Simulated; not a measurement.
## A strain series on MgTe (wurtzite): xy shear, engineering strain (angle)

MgTe built on the wurtzite prototype, relaxed with r2SCAN, then strained (xy shear, engineering strain (angle); angles, axes as in the cell below) with the atoms relaxed again within the symmetry that is left. Space group P6_3mc (No. 186), hexagonal; conventional cell a = 4.578 Å, c = 7.455 Å, 33.82 Å³ an atom. Around Mg lie 4 Te at 2.80 Å; around Te lie 4 Mg at 2.80 Å. No spin polarisation and no zero-point or thermal motion.

```
CELL_PARAMETERS angstrom
4.57764 0.00000 0.00000
-2.28882 3.96435 0.00000
0.00000 0.00000 7.45509
ATOMIC_POSITIONS crystal
Mg 0.33333 0.66667 0.99939
Mg 0.66667 0.33333 0.49939
Te 0.33333 0.66667 0.37561
Te 0.66667 0.33333 0.87561
```

Gaps are the least over each mesh (PBE 6×6×4, r2SCAN 6×6×4, HSE06 6×6×2 when unstrained) and the special points, which keep their unstrained names; stress is the change from the unstrained cell, compression positive.

```tsv
strain (%)	gap, PBE (eV)	gap, r2SCAN (eV)	gap, HSE06 (eV)	edges, HSE06	xy stress, r2SCAN (GPa)	energy rise, r2SCAN (meV/atom)
-2.5	2.412	3.108	3.262	Γ	+0.32	0.9
-1.06	2.444	3.141	3.295	Γ	+0.14	0.2
-0.5	2.455	3.153	3.307	Γ	+0.06	0.0
0.0	2.461	3.160	3.317	Γ–K (0.02) → Γ	0.00	0.0
+2.0	2.423	3.120	3.274	Γ	-0.26	0.5
```

Spin-orbit coupling is left out, which matters wherever the heavy atoms make up the band edges.

Where an edge lies off the special points, it is a point of the mesh or the k point where a search put PBE's edge or least direct gap, reused for the other functionals, whose own edges may lie a little apart.

The meshes of the hybrids are coarse, so their gaps aren't converged to the digits shown.

Wall times with 4 atoms in the input: PBE single point (5 runs), 2.4 to 24 s each; r2SCAN single point (5 runs), 4.5 to 44 s each; HSE06 single point (5 runs), 70 s to 11 min each. They ran on 2 to 4 threads of Arm Neoverse N1 or Intel Xeon at 2.7 GHz (where recorded). Launch command of the longest: `dft run input.yaml --threads 2 --pin off --max-ram 2211MiB --backend cpu --events-out ev --progress --plain --runs-dir out`. Each time covers all that its run computed. Some hosts were shared, so the times are rough. The program was a development build.
